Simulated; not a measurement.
Method: DFT PBE, scalar-relativistic, plane waves, PAW. All cells share a 420 eV cutoff and Γ-centred k meshes spaced at most about 0.3 Å⁻¹ (2π included). No spin polarisation.

All energies are static (0 K, no zero-point motion).

Two forms of PdPt₃Se₈ were relaxed alike.

A. Space group P2/m (No. 10), monoclinic, a = 6.267 Å, b = 7.501 Å, c = 6.497 Å, β = 90.4°. Pd is surrounded by 6 Se at 2.53 Å; Pt on a site of symmetry 2/m has 6 Se at 2.53 Å; around Pt on a site of symmetry 2 lie 6 Se at 2.53 Å; Se on a site of symmetry m has 2 Pt at 2.53 Å and 1 Pd at 2.53 Å; around Se on a second site of symmetry m lie 3 Pt at 2.53 Å; 1 more site not described.

B. Space group P-3m1 (No. 164), trigonal, a = 7.501 Å, c = 6.282 Å. Pd has 6 Se at 2.53 Å; Pt has 6 Se at 2.53 Å; Se on a site of symmetry 3m has 3 Pt at 2.53 Å; Se on a site of symmetry m has 2 Pt at 2.53 Å and 1 Pd at 2.53 Å.

Question: Which arrangement of the elements on these sites is preferred, and by what margin?

Answer: They are level within the accuracy (under 1 meV/atom apart). The two share one framework of sites and differ in which element sits where. A has Pd and Pt ordered on cadmium iodide sites, space group P2/m (No. 10), 25.5 Å³/atom and a gap of 0.48 eV on its mesh; B has Pd and Pt ordered on cadmium iodide sites, space group P-3m1 (No. 164), 25.5 Å³/atom and a gap of 0.48 eV. Counting Se atoms around Pd and Pt (those within 1.25 times the shortest such distance or 1.15 times the sum of covalent radii, 1.27 where that leaves under three), A and B both have Pd 6, Pt 6. Both come from invented guesses. Shaken at random and relaxed again, B came back.

Weakly bound directions are ill-defined at this level, which has no dispersion term (P2/m, P-3m1), and this can change margins and order among such cells. Spin–orbit coupling, which can matter for Pt, is left out. Kohn–Sham gaps at this level usually fall short of measured ones. Cells without such a test can be saddle points.
